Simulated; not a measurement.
Crystal: LaS, rock salt type, 2 atoms in the cell.

Theory: HSE06, plane waves, PAW datasets (generated soft set 1).

Cutoff 420 eV; exchange singularity: regularized; k-mesh 4×4×4 Γ-centred; Fermi–Dirac smearing of 0.1 eV; no spin polarisation; no spin–orbit coupling.

(1) What equilibrium volume, lattice constant and bulk modulus does this give?

## Answers

(1) V₀ = 25.146 Å³/atom (a₀ = 5.859 Å), B₀ = 86.8 GPa, B₀′ = 4.44. The points behind the fit:

```csv
V (Å³/atom),a (Å),E − E(min) (meV/atom),P (GPa)
23.379,5.7188,37.71,7.43
24.142,5.7803,11.06,3.87
24.904,5.8405,0.00,0.86
25.666,5.8995,2.19,-1.70
26.429,5.9574,15.56,-3.86
```

The stress includes the program's correction for the finite plane-wave basis.

The k-mesh is coarse, so these values belong to this mesh and can lie far from the converged ones.
